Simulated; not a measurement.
Two free-standing sheets computed with an electronic-structure code: HfO₂ (2H monolayer, relaxed with r2SCAN, a = 3.096 Å); WGe₂N₄ (MoSi2N4-type monolayer, relaxed with r2SCAN, a = 2.998 Å). These are one-electron levels of isolated sheets against the vacuum level; interface dipoles and quasiparticle corrections are left out. All cells are spin-unpolarised, without nuclear motion, and some may be hypothetical.

```csv
level,HfO2 valence top (eV),HfO2 conduction bottom (eV),WGe2N4 valence top (eV),WGe2N4 conduction bottom (eV)
r2SCAN,-8.55,-6.06,-5.31,-3.91
HSE06,-9.38,-5.83,-5.55,-3.82
PBE0,-9.79,-5.47,-5.89,-3.50
```

Question: Work out the band offsets of the pair with HSE06.

Answer: Valence offset: -5.55 − (-9.38) = 3.83 eV, with WGe₂N₄ on top. Conduction offset: |-5.83 − (-3.82)| = 2.01 eV, with HfO₂ lower.

Question: Which type of alignment is that, and where do carriers collect?

Answer: Type III: the conduction bottom of HfO₂ lies 0.28 eV below the valence top of WGe₂N₄, so charge would flow and shift the levels. The levels disagree: r2SCAN type III, HSE06 type III, PBE0 type II.

Question: What is the lattice mismatch?

Answer: (2.998 − 3.096)/3.096 = -3.2 %, so a stack forms a moiré pattern or strains both layers.

Question: Do the edges of WGe₂N₄ straddle the water redox levels at pH 0, −4.44 and −5.67 eV?

Answer: The conduction bottom, -3.82 eV, lies 0.62 eV above H⁺/H₂, and the valence top, -5.55 eV, 0.12 eV above O₂/H₂O: too close to call, since an edge lies within 0.15 eV of a redox level.

Where an edge lies off the special points, it is a point of the mesh or the k point where a search put PBE's edge or least direct gap, reused for the other functionals, whose own edges may lie a little apart.

The meshes of the hybrids are coarse, so their gaps aren't converged to the digits shown.

For some runs the program warns that the potential is rough where the density is thin, which bears on empty states near the vacuum.

Timing: 12 timed runs behind this (inputs of 3 to 7 atoms) needed 7.1 s to 2.1 min of wall time each (median 21 s), on 2 to 4 threads of AMD EPYC 7R13 (Zen 3) or Arm Neoverse V2, plus one NVIDIA H100 GPU for 4 of the runs. For example: PBE band structure (2 runs), 7.1 to 12 s each on 2 to 4 threads; HSE06 single point (2 runs), 23 s to 2.1 min each on 2 to 4 threads, plus one NVIDIA H100 GPU for one of the runs. This isn't a like-for-like benchmark. The hosts were shared, and the program was a development build.
